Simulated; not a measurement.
Method: DFT PBE, scalar-relativistic, plane waves, PAW.

Levels along Γ–X–U | K–Γ–L–W–X, in eV from a zero inside the gap, sorted by energy at each point. Points in fractions of the primitive reciprocal vectors: Γ (0.000 0.000 0.000), X (-0.500 -0.500 0.000), U (-0.375 -0.375 0.250), K (-0.375 0.000 0.375), L (0.000 0.000 0.500), W (-0.500 -0.250 0.250).
```
point  k (1/Å, with 2π)  band 2  band 3  band 4  band 5  band 6  band 7
    Γ             0.000   -2.23   -2.23   -2.23    6.56    6.56    6.56
    -             0.867   -6.20   -5.21   -5.21    4.54    9.24   11.13
    X             1.733  -11.10   -7.10   -7.10    2.23    6.97   15.56
    -             2.040  -10.88   -8.15   -6.88    3.18    7.90   14.97
    U             2.346  -10.31   -9.83   -6.28    4.66   10.57   13.49
    K             2.346  -10.31   -9.83   -6.28    4.66   10.57   13.49
    -             3.265   -7.94   -6.12   -3.34    8.35    8.43    8.90
    Γ             4.185   -2.23   -2.23   -2.23    6.56    6.56    6.56
    -             4.935   -7.68   -3.35   -3.35    7.33    8.07    8.07
    L             5.686  -12.85   -4.16   -4.16    7.80    8.44    8.44
    -             6.299  -11.86   -7.03   -5.65    7.33    8.87   12.03
    W             6.912   -9.78   -9.13   -8.68    7.34   10.97   12.23
    -             7.345  -10.68   -7.95   -7.89    4.27    8.62   13.89
    X             7.778  -11.10   -7.10   -7.10    2.23    6.97   15.56
```

The cell has space group F-43m, 2 atoms and 8 electrons in the valence of the PAW potentials, and holds 2 elements, among them B; it is relaxed at this level.

Cutoff 420 eV, k mesh 12×12×12. No spin polarisation.

Q: Which material gives these bands?

A: BN, conventional cell a = 3.625 Å (cubic). Other compounds weren't ruled out.

It comes from a database structure that was distorted and then relaxed.

Wall times with 2 atoms in the input, where recorded: PBE cell relaxation, 1.3 s; PBE single point, 15 s. They ran on one thread of Intel Xeon 6975P-C (Granite Rapids). Launch command: `dft run input.yaml --threads 1 --pin off --max-ram 2048MiB --backend cpu --events-out ev --progress --plain --runs-dir out`. Each time covers all that its run computed. The hosts were shared, so the times are rough. The program was a development build.
